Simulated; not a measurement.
Method: DFT PBE, scalar-relativistic, plane waves, PAW. Settings: cutoff 420 eV, Γ-centred meshes spaced at most about 0.3 Å⁻¹ (2π included), Gaussian smearing. No spin polarisation.

These are static total energies at zero pressure.

Two forms of YAl3N4 were relaxed alike.

A.

```xyz
8
Lattice="4.6319 0.0000 0.0000 0.0000 4.6319 0.0000 0.0000 0.0000 4.6319" Properties=species:S:1:pos:R:3 pbc="T T T"
Y     2.3159    2.3159    2.3159
Al    2.3159    0.0000    0.0000
Al    0.0000    0.0000    2.3159
Al    0.0000    2.3159    0.0000
N     3.5766    1.0552    3.5766
N     3.5766    3.5766    1.0552
N     1.0552    1.0552    1.0552
N     1.0552    3.5766    3.5766
```

B.

```xyz
8
Lattice="-2.3467 2.3467 4.4680 2.3467 -2.3467 4.4680 2.3467 2.3467 -4.4680" Properties=species:S:1:pos:R:3 pbc="T T T"
Y     0.0000    0.0000    4.4680
Al    0.0000    0.0000    0.0000
Al    2.3467    0.0000    2.2340
Al    0.0000    2.3467    2.2340
N     1.0381    1.0381   -1.2296
N     1.3086   -1.3086    5.6976
N     1.3086    1.3086    3.2384
N    -1.3086    1.3086    5.6976
```

Question: Which would you expect to be lower, and how large is the difference?

Answer: B is lower, by 59 meV/atom. A has Y and Al ordered on zinc blende sites, space group P-43m (No. 215), 12.4 Å³/atom and a gap of 2.32 eV on its mesh; B has Y and Al ordered on zinc blende sites, space group I-42m (No. 121), 12.3 Å³/atom and a gap of 2.56 eV. Counting N atoms around Al and Y (those within 1.25 times the shortest such distance or 1.15 times the sum of covalent radii), A and B both have Y 4, Al 4. Both come from invented guesses.

Kohn–Sham gaps at this level usually fall short of measured ones. Cells relaxed within their symmetry can be saddle points.
